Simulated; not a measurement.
The computed numbers are results of PBE, scalar-relativistic (no spin polarisation) in a plane-wave PAW code at 420 eV, 10×10×10 k-mesh, Gaussian smearing of 0.05 eV; PAW files: the program's generated set soft_2.

The calculation on ScX, where X is one element, gave:

- Space group: Fm-3m (No. 225)
- Conventional cell: a = 5.484 Å, b = 5.484 Å, c = 5.484 Å, α = 90.00°, β = 90.00°, γ = 90.00°
- Volume: 20.61 Å³/atom
- Band gap: zero (metallic)
- Density of states at the Fermi level: 0.12 states/(eV·atom)
- Bader charges: Sc 1.58; X -1.58 e
- Formation energy from the elements (0 K, uncorrected): -1.38 eV/atom
- Bulk modulus (Birch–Murnaghan): 85 GPa
- Pressure derivative B0′: 3.8

Sites: Sc on 4b, X on 4a.

Question: Which element is X?
A. Ge
B. Se
C. Ga
D. As

Answer: D. X is As, so the compound is ScAs.

The start was a prototype's sites filled with these elements; the Crystallography Open Database holds the compound in this structure.

Timing: 8 of the runs behind this (PBE single point; inputs of 2 atoms) took 1 to 9.1 s of wall time each (median 1.1 s), on 2 threads of Arm Neoverse V1. The hosts were shared, so the times are rough. The program was a development build.
